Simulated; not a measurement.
Which arrangement of a defect in β-Ga2O3 is lowest?

Calculated with an electronic-structure code (density functional theory, PAW, plane waves); no spin–orbit coupling unless a column names it. Supercell Ga46TiO72, charge −1, a = 12.277 Å, b = 9.142 Å, c = 11.621 Å, α = 90.00°, β = 103.72°, γ = 90.00°, the single k point (¼, ¼, ¼) without its symmetry partners. All starts hold the same atoms, so total energies compare directly. Each was relaxed with PBEsol in a fixed cell.

Starts (places in fractions of the cell):
- start 1: Ti started on a Ga site and a Ga vacancy, 3.05 Å apart on the ideal sites at (0.410, 0.500, 0.602; 0.410, 0.167, 0.602)
- start 2: Ti started on a Ga site and a Ga vacancy, 3.31 Å apart on the ideal sites at (0.410, 0.500, 0.602; 0.341, 0.333, 0.343)
- start 3: Ti started on a Ga site and a Ga vacancy, 3.29 Å apart on the ideal sites at (0.410, 0.500, 0.602; 0.159, 0.500, 0.657)
- start 4: Ti started on a Ga site and a Ga vacancy, 8.68 Å apart on the ideal sites at (0.410, 0.500, 0.602; 0.910, 0.000, 0.102)

Problem. Which start is likely to end lowest, and by about how much?

Solution. PBEsol: start 1, by 0.35 eV over the next.

| start | PBEsol energy above the lowest (eV) | moment (μB; PBEsol) | nearest atoms at the end (Å) |
| --- | --- | --- | --- |
| start 1 | 0.00 | 1.0 | O 1.71, O 1.85, O 1.85, O 1.89 |
| start 2 | 0.35 | 1.0 | O 1.71, O 1.84, O 1.86, O 1.88 |
| start 3 | 0.47 | 1.0 | O 1.78, O 1.83, O 1.83, O 1.86 |
| start 4 | 1.02 | 1.0 | O 1.80, O 1.81, O 1.81, O 1.85 |

By PBEsol the Boltzmann weight of the second against the lowest is about 0.02 at 1000 K, before site counts and vibrations. By PBEsol, against the pair started farthest apart (start 4), the nearest (start 1) lies 1.02 eV lower; the far pair isn't yet free of its partner and images. In start 3 a level is partly filled, and a lower state may exist.

Nearest atoms count from the first placed atom, else from the first vacant site. Each end is a point of small forces, not tested as a minimum, and a lower structure may exist that no start reached.

Time and hardware: 4 timed runs behind this (PBEsol relaxation; inputs of 119 atoms) took 12 to 33 s of wall time each, on one NVIDIA GB200 or GB300 GPU, with 8 threads of Arm Neoverse V2. Launch command of the longest: `dft run in.yaml --threads 8 --pin off --max-ram 118750MiB --runs-dir r --events-out ev --progress --plain --backend cuda --devices 0,`. The hosts were shared with other jobs. The program was a development build.
